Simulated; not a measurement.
Theory: DFT PBE, scalar-relativistic, plane waves, PAW. Settings: cutoff 420 eV, Γ-centred meshes spaced at most about 0.3 Å⁻¹, and about 0.25 Å⁻¹ or finer for metals (2π included), Gaussian smearing. No spin polarisation.

These are static total energies at zero pressure.

Task: Order these relaxed structures of Sc2SbP3 by energy, lowest first, with the energy over the lowest of them.
A. Space group P-6m2 (No. 187), hexagonal, a = 4.387 Å, c = 7.090 Å. Around Sc lie 6 P at 2.96 Å, 1 Sc at 3.05 Å, 3 P at 3.24 Å and 3 Sb at 3.24 Å; around Sb lie 3 P at 2.53 Å and 6 Sc at 3.24 Å; P on its first site has 3 P at 2.53 Å and 6 Sc at 2.96 Å; P on its second site is surrounded by 3 Sb at 2.53 Å and 6 Sc at 3.24 Å; 1 more site not described.
B. Space group P-4m2 (No. 115), tetragonal, a = 3.798 Å, c = 8.079 Å. Sc has 5 P at 2.66–2.70 Å, 2 P at 3.19 Å and 2 Sb at 3.19 Å; Sb is surrounded by 4 P at 2.69 Å and 4 Sc at 3.19 Å; P on a site of symmetry -4m2 has 4 Sb at 2.69 Å and 4 Sc at 3.19 Å; P on a site of symmetry 2mm is surrounded by 5 Sc at 2.66–2.70 Å.
C. Space group R-3m (No. 166), trigonal, a = 4.601 Å, c = 20.086 Å. Around Sc lie 6 P at 2.89 Å, 3 Sb at 3.10 Å and 1 Sc at 3.51 Å; Sb is surrounded by 6 Sc at 3.10 Å and 6 P at 3.60 Å; around P lie 4 P at 2.30 Å, 4 Sc at 2.89 Å and 2 Sb at 3.60 Å.

Result: B (0 meV/atom), C (305 meV/atom), A (384 meV/atom). C holds P–P nets (shortest 2.30 Å) (bonds between like non-metal atoms; other contacts aren't counted). All come from invented guesses.

These runs have no spin–orbit coupling, which can matter for Sb. Cells relaxed within their symmetry can be saddle points. Some structure types and database cells were kept out of the candidates from the start, so a known form may be missing.
